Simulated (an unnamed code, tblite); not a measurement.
# BaCd$_{2}$N$_{2}$ with GFN2-xTB from a Python script

These are simulated results from tblite 0.8.0, not measurements. The cell was built from a prototype and was relaxed with r2SCAN in plane waves (unnamed code). It may be hypothetical. All runs are without spin polarisation.

Space group P-3m1 (No. 164), trigonal; conventional cell a = 3.885 Å, c = 6.847 Å, 17.90 Å³ an atom. Ba is surrounded by 6 N at 2.88 Å; Cd is surrounded by 4 N at 2.35–2.54 Å; N is surrounded by 4 Cd at 2.35–2.54 Å and 3 Ba at 2.88 Å.

tblite solves periodic systems at the zone centre alone, so the script builds a cluster of 3×3×2 conventional cells (90 atoms), which folds in a coarse mesh of k points.

Input script:

```python
import json
from ase import Atoms
from ase.build import make_supercell
from ase.units import Bohr, GPa, Hartree
from tblite.interface import Calculator

atoms = Atoms(['Ba', 'Cd', 'Cd', 'N', 'N'],
              cell=[[3.88458932, 0.0, 0.0], [-1.94229466, 3.36415303, 0.0], [0.0, 0.0, 6.84695022]],
              scaled_positions=[[0.0, 0.0, 0.0], [0.333333333, 0.666666667, 0.633501781], [0.666666667, 0.333333333, 0.366498219], [0.333333333, 0.666666667, 0.263184934], [0.666666667, 0.333333333, 0.736815066]],
              pbc=True)
cluster = make_supercell(atoms, [[3, 0, 0], [0, 3, 0], [0, 0, 2]])
calc = Calculator('GFN2-xTB', cluster.numbers, cluster.positions / Bohr, lattice=cluster.cell[:] / Bohr, periodic=cluster.pbc)
calc.set('temperature', 0.02 / Hartree)
calc.set('max-iter', 150)
res = calc.singlepoint()
levels = res.get('orbital-energies') * Hartree
nv = round(res.get('orbital-occupations').sum() / 2)
cells = len(cluster) // len(atoms)
out = {'energy_per_cell': res.get('energy') * Hartree / cells, 'homo': levels[nv - 1], 'lumo': levels[nv],
       'stress': (-res.get('virial') * Hartree / cluster.get_volume() / GPa).tolist(), 'charges': res.get('charges')[:len(atoms)].tolist(), 'electrons': 2 * nv / cells}
json.dump(out, open('results.json', 'w'))
for key, value in out.items():
    print(key, value)
```

Command: `python run.py`.

The log:

```
------------------------------------------------------------
  cycle        total energy    energy error   density error
------------------------------------------------------------
      1     -90.90503577275  -9.1179934E+01   1.7475066E+00
      2      182.6211465372   2.7352618E+02   4.5897023E+00
      3      101.6474646731  -8.0973682E+01   3.3055833E+00
      4     -75.32806740514  -1.7697553E+02   5.7554892E-01
      5     -37.50468793092   3.7823379E+01   2.5308573E+00
      6     -120.8974374415  -8.3392750E+01   1.2266706E+00
      7     -123.7371685001  -2.8397311E+00   4.1465345E-01
      8     -131.2023713735  -7.4652029E+00   3.0363850E-01
      9     -132.3721407600  -1.1697694E+00   2.6165523E-01
     10     -134.8379216054  -2.4657808E+00   8.8386287E-02
     11     -134.8678540200  -2.9932415E-02   7.7656111E-02
     12     -134.9436651430  -7.5811123E-02   3.1681747E-02
     13     -134.9552206516  -1.1555509E-02   1.8971704E-02
     14     -134.9568735143  -1.6528627E-03   2.5181506E-02
     15     -134.9736805991  -1.6807085E-02   1.6903923E-02
     16     -134.9728968848   7.8371424E-04   1.7817490E-02
     17     -134.9754085530  -2.5116682E-03   1.6833636E-02
     18     -134.9767638243  -1.3552713E-03   1.5400796E-02
     19     -134.9770265292  -2.6270492E-04   1.2859252E-02
     20     -134.9775864115  -5.5988226E-04   1.0442386E-02
     21     -134.9770909794   4.9543206E-04   1.0808882E-02
     22     -134.9777096073  -6.1862786E-04   9.3006895E-03
     23     -134.9782619377  -5.5233043E-04   7.1864368E-03
     24     -134.9784941406  -2.3220285E-04   6.0165955E-03
     25     -134.9785347545  -4.0613945E-05   5.3380147E-03
     26     -134.9785323932   2.3613325E-06   5.3764093E-03
     27     -134.9784962077   3.6185504E-05   5.5588959E-03
     28     -134.9785703359  -7.4128217E-05   3.9235471E-03
     29     -134.9785667705   3.5653589E-06   3.9541076E-03
     30     -134.9785953307  -2.8560131E-05   2.8120633E-03
     31     -134.9786061128  -1.0782128E-05   2.3562150E-03
     32     -134.9786004387   5.6740821E-06   2.3936968E-03
     33     -134.9786112374  -1.0798721E-05   1.3075432E-03
     34     -134.9786265613  -1.5323828E-05   8.2215305E-04
     35     -134.9786302599  -3.6986276E-06   7.2590096E-04
     36     -134.9786233677   6.8921798E-06   9.7640046E-04
     37     -134.9786303044  -6.9366672E-06   6.7374288E-04
     38     -134.9786279179   2.3864850E-06   7.4009286E-04
     39     -134.9786293176  -1.3997360E-06   6.4058898E-04
     40     -134.9786320555  -2.7378850E-06   5.0505956E-04
     41     -134.9786318194   2.3614425E-07   4.8143985E-04
     42     -134.9786325489  -7.2955945E-07   3.5240644E-04
     43     -134.9786320030   5.4593306E-07   3.2745939E-04
     44     -134.9786297680   2.2350231E-06   5.6458903E-04
     45     -134.9786322845  -2.5164961E-06   4.4374824E-04
     46     -134.9786329382  -6.5369022E-07   3.8566594E-04
     47     -134.9786329338   4.3238515E-09   3.8567412E-04
     48     -134.9786325612   3.7265778E-07   3.7263472E-04
     49     -134.9786329176  -3.5641659E-07   2.9378867E-04
     50     -134.9786330116  -9.3958363E-08   2.9447943E-04
     51     -134.9786329912   2.0342299E-08   2.9415820E-04
     52     -134.9786330734  -8.2145249E-08   2.7224228E-04
     53     -134.9786331738  -1.0046375E-07   2.6121131E-04
     54     -134.9786330986   7.5235278E-08   2.3793678E-04
     55     -134.9786334532  -3.5466093E-07   1.9159713E-04
     56     -134.9786334385   1.4781733E-08   1.9452164E-04
     57     -134.9786335729  -1.3443312E-07   1.6713960E-04
     58     -134.9786335830  -1.0052787E-08   1.6034511E-04
     59     -134.9786335405   4.2424233E-08   1.6662195E-04
     60     -134.9786335557  -1.5194047E-08   1.3622477E-04
     61     -134.9786336534  -9.7665492E-08   6.2615598E-05
     62     -134.9786336495   3.8498058E-09   6.7729602E-05
     63     -134.9786336393   1.0210925E-08   6.7576704E-05
     64     -134.9786336427  -3.4122536E-09   6.7027442E-05
     65     -134.9786336366   6.1444325E-09   6.7330257E-05
     66     -134.9786336521  -1.5524819E-08   5.9097063E-05
     67     -134.9786336736  -2.1522425E-08   4.5567687E-05
     68     -134.9786336736   2.7540636E-11   4.5591881E-05
     69     -134.9786336730   6.5298877E-10   4.1814677E-05
     70     -134.9786336767  -3.7512677E-09   3.7423583E-05
     71     -134.9786336719   4.7940034E-09   3.9781382E-05
     72     -134.9786336825  -1.0601809E-08   2.2953309E-05
     73     -134.9786336847  -2.2005793E-09   1.9294627E-05
------------------------------------------------------------

energy_per_cell -204.05309479092398
homo -9.85510298611642
lumo -9.842667158940712
stress [[-9.175413171303376, -0.00010020241201901929, -1.145099416448134e-06], [-0.00010020241201919457, -9.175528509596495, -1.3246894749755377e-06], [-1.1450994162035063e-06, -1.3246894750695194e-06, -13.73287570074311]]
charges [0.37279742936217797, 0.3815852606059133, 0.38158734770210123, -0.5679814351014787, -0.568000286620111]
electrons 16.0
```

The cycle table is in hartree for the whole cluster, and the lines after it are in eV (the energy for one cell). The printed stress is in GPa and positive in compression, and the pressure is its mean diagonal.

GFN2-xTB gives a level spacing of 0.01 eV, too small to call a gap. On the same cell, plane-wave PBE (unnamed code, 12×12×4 k points and the special points) gives no gap at the points read and r2SCAN a gap of 0.24 eV; on shared hosts these took about 14 and 33 core-seconds on the 5-atom cell. Spin-orbit coupling, left out in all these runs, can cut or reorder the gap by tenths of an eV, up to about 1 eV with Pb or Bi.

The same script was run on cells scaled at fixed shape and fractional coordinates:

```json
{"volume (Å³/atom)": "15.75", "energy (meV/atom)": "-136.4", "pressure (GPa, positive in compression)": "-8.97", "gap (eV)": "0.02"}
{"volume (Å³/atom)": "16.82", "energy (meV/atom)": "-71.6", "pressure (GPa, positive in compression)": "-10.33", "gap (eV)": "0.02"}
{"volume (Å³/atom)": "17.90", "energy (meV/atom)": "0.0", "pressure (GPa, positive in compression)": "-10.69", "gap (eV)": "0.01"}
{"volume (Å³/atom)": "18.97", "energy (meV/atom)": "75.3", "pressure (GPa, positive in compression)": "-11.25", "gap (eV)": "0.01"}
{"volume (Å³/atom)": "20.04", "energy (meV/atom)": "151.4", "pressure (GPa, positive in compression)": "-11.35", "gap (eV)": "0.00"}
```

The minimum lies beyond the smallest of these volumes.

xTB was fitted mostly to molecules, and a small cluster samples few k points, so gaps, pressures and kinks along a curve can be far from a solid's.

The runs are scalar-relativistic, without spin-orbit coupling.
